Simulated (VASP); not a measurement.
# H₂Te: self-consistent run

H₂Te, molecule in box, 3 atoms in the cell. LDA; PAW potentials Te, H (LDA set).

The cell is changed on purpose: last atom moved by 0.05 Å along z.

What the run is for: forces.

## Input

INCAR:
```
  GGA = CA
  ISMEAR = 0
  SIGMA = 0.03
  LWAVE = F
  LCHARG = F
  ISIF = 0
  PREC = Accurate
  LASPH = T
  LREAL = F
  ALGO = Normal
  EDIFF = 1E-8
  NELM = 120
  GGA_COMPAT = F
  ENCUT = 560
  EFERMI = MIDGAP
  NELMDL = -8
  NBANDS = 26
```

KPOINTS:
```
k-points
0
Gamma
  1 1 1
```

POSCAR:
```
TeH2
1.0
   11.0000000000      0.0000000000      0.0000000000
    0.0000000000     11.0000000000      0.0000000000
    0.0000000000      0.0000000000     10.0000000000
Te H
1 2
Direct
    0.5657545500      0.4415863600      0.5429100000
    0.5360000000      0.5891500000      0.5436200000
    0.4366090900      0.4146681800      0.4681800000
```

Commands:
```
cat potpaw_LDA.64/Te/POTCAR potpaw_LDA.64/H/POTCAR > POTCAR
mpirun -np 1 vasp_gam > vasp.out
```

## Result

- Gap on the mesh (eV): 4.025
- Fermi level (eV): -3.359

Levels at the zone centre (eV from the valence top there):

| 1 | 2 | 3 |
|---|---|---|
| -2.702 | 0.000 | 4.025 |

The largest force is 0.739 eV/A.

VASP 6.6.1 took 97 s on 1 core (Intel Xeon Platinum 8259CL @ 2.50GHz (Skylake/Cascade Lake)), a shared host.
